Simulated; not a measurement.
## Competing defect configurations in rocksalt LiBr, charge +1

Calculated with an electronic-structure code (density functional theory, PAW, plane waves); no spin–orbit coupling unless a column names it. Supercell Br32Li32H, charge +1, a = 10.823 Å, b = 10.823 Å, c = 10.823 Å, α = 90.00°, β = 90.00°, γ = 90.00°, the single k point (¼, ¼, ¼) without its symmetry partners. All starts hold the same atoms, so total energies compare directly. Each was relaxed with PBEsol in a fixed cell; other functionals are single points on PBEsol atoms.

Starts (places in fractions of the cell):
- start 1: H started in the widest void at (0.375, 0.375, 0.375)
- start 2: H started on a Br site and Br started in the widest void, 2.34 Å apart on the ideal sites at (0.250, 0.500, 0.500; 0.125, 0.375, 0.375)
- start 3: H started at a second open point at (0.375, 0.375, 0.500)
- start 4: an added H started as a split pair with a Br atom at (0.250, 0.500, 0.500)
- start 5: an added H started as a split pair with a Li atom at (0.500, 0.500, 0.500)
- start 6: H started on a Li site and Li started in the widest void, 2.34 Å apart on the ideal sites at (0.500, 0.500, 0.500; 0.375, 0.375, 0.375)
- start 7: H started midway between two neighbours at (0.375, 0.500, 0.500)

Q: Which start is likely to end lowest, and by about how much?

A: All starts ended in one structure, by their energies and neighbours.

| start | PBEsol energy above the lowest (eV) | r²SCAN energy above the lowest (eV) | HSE06 energy above the lowest (eV) | moment (μB; PBEsol, HSE06) | nearest atoms at the end (Å) |
| --- | --- | --- | --- | --- | --- |
| start 1 | 0.00 | 0.00 | 0.00 | 0 (no spin) | Br 1.70, Br 1.73, Li 2.29, Li 2.29 |
| start 2 | 0.00 | 0.00 | 0.00 | 0 (no spin) | Br 1.71, Br 1.71, Li 2.29, Li 2.29 |
| start 3 | 0.02 | 0.01 | 0.01 | 0 (no spin) | Br 1.71, Br 1.72, Li 2.28, Li 2.29 |
| start 4 | 0.00 | 0.00 | 0.00 | 0 (no spin) | Br 1.71, Br 1.72, Li 2.29, Li 2.29 |
| start 5 | 0.02 | 0.01 | 0.01 | 0 (no spin) | Br 1.71, Br 1.72, Li 2.29, Li 2.30 |
| start 6 | 0.02 | 0.01 | 0.01 | 0 (no spin) | Br 1.71, Br 1.71, Li 2.29, Li 2.29 |
| start 7 | 0.00 | 0.00 | 0.00 | 0 (no spin) | Br 1.71, Br 1.72, Li 2.29, Li 2.29 |

In start 1, start 2, start 6, start 7 an atom moved over 1.2 Å, so the end is another structure than the start's name says.

Nearest atoms count from the first placed atom, else from the first vacant site. Each end is a point of small forces, not tested as a minimum, and a lower structure may exist that no start reached.

Time and hardware: 21 timed runs behind this (inputs of 65 atoms) took 43 s to 3.9 min of wall time each (median 98 s), on 7 threads of Arm Neoverse V2. Of these: r2SCAN single point (7 runs), 43 to 51 s each; PBEsol relaxation (4 runs), 43 s to 3.1 min each; HSE06 single point (7 runs), 3.5 to 3.9 min each. Launch command: `dft run in.yaml --threads 7 --pin off --max-ram 13300MiB --runs-dir r --events-out ev --progress --plain`. Each time covers all that its run computed. The hosts were shared, and the program was a development build.
